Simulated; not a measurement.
Level of theory: DFT PBE, scalar-relativistic, plane waves, PAW. All cells share a 420 eV cutoff and Γ-centred k meshes spaced about 0.3 Å⁻¹ or finer (0.25 for metals, 2π included). No spin polarisation.

Relaxed forms of Lu2NF3:

Cell 1.

```
Lu N F
1.0
     5.61275    0.00000    0.00000
     0.00000    5.50641    0.00000
    -1.17804    0.00000    5.56674
Lu N F
4 2 6
Direct
  0.55103 0.01770 0.69231
  0.44897 0.51770 0.30769
  0.95681 0.96079 0.29915
  0.04319 0.46079 0.70085
  0.23891 0.23656 0.47072
  0.76109 0.73656 0.52928
  0.41287 0.34914 0.95715
  0.58713 0.84914 0.04285
  0.11400 0.69352 0.07440
  0.88600 0.19352 0.92560
  0.26415 0.74229 0.56068
  0.73585 0.24229 0.43932
```

Cell 2.

```
Lu N F
1.0
     5.98079    0.00000    0.00000
     0.00000    3.82709    0.00000
    -0.82812    0.00000    7.00346
Lu N F
4 2 6
Direct
  0.75046 0.25000 0.13728
  0.24954 0.75000 0.86272
  0.71662 0.75000 0.56092
  0.28338 0.25000 0.43908
  0.35865 0.75000 0.58785
  0.64135 0.25000 0.41215
  0.13519 0.25000 0.11813
  0.06091 0.25000 0.70874
  0.86481 0.75000 0.88187
  0.93909 0.75000 0.29126
  0.52746 0.75000 0.10799
  0.47254 0.25000 0.89201
```

Cell 3.

```
Lu N F
1.0
     5.48440    0.00000    0.00000
     0.00000    5.48440    0.00000
     0.00000    0.00000    5.48438
Lu N F
4 2 6
Cartesian
  4.3102 1.1742 2.7422
  1.1742 4.3102 2.7422
  1.1742 1.1742 0.0000
  4.3102 4.3102 0.0000
  0.0000 0.0000 4.1133
  0.0000 0.0000 1.3711
  0.0000 2.7422 4.1133
  2.7422 0.0000 4.1133
  2.7422 0.0000 1.3711
  0.0000 2.7422 1.3711
  2.7422 2.7422 4.1133
  2.7422 2.7422 1.3711
```

Their energies and Kohn–Sham gaps, in order of energy:

| row | ΔE (meV/atom) | gap on mesh (eV) |
| --- | --- | --- |
| a | 0 | 2.47 |
| b | 11 | 2.13 |
| c | 36 | 3.15 |

Question: Which row belongs to which cell?

Answer: Row a is cell 1, row b is cell 3, row c is cell 2. Counting F or N atoms around Lu (for each partner element, those within 1.25 times its shortest distance or 1.15 times the sum of covalent radii, where it is the nearest in units of that sum or under 1.3; a plus sign parts groups by distance over the sum of covalent radii; a slash parts the counts of unlike sites): cell 1 (P2_1, 14.3 Å³/atom) has Lu 7; cell 2 (P2_1/m, 13.4 Å³/atom) has Lu 5+2/7+2; cell 3 (P4_2/mcm, 13.7 Å³/atom) has Lu 2+6.

Gaps are read on each cell's k mesh and can be smaller between its points; Kohn–Sham gaps at this level usually fall short of measured ones. Cells relaxed within their symmetry can be saddle points.

Cost: 3 of the runs behind this (PBE cell relaxation; inputs of 12 atoms) took 78 s to 4.6 min of wall time each, on 1 to 4 threads of Intel Xeon Platinum 8488C (Sapphire Rapids). Launch command of the longest: `dft run input.yaml --threads 1 --pin off --max-ram 2560MiB --backend cpu --events-out ev --progress --plain --runs-dir out`. The hosts were shared, so the times are rough. The program was a development build.
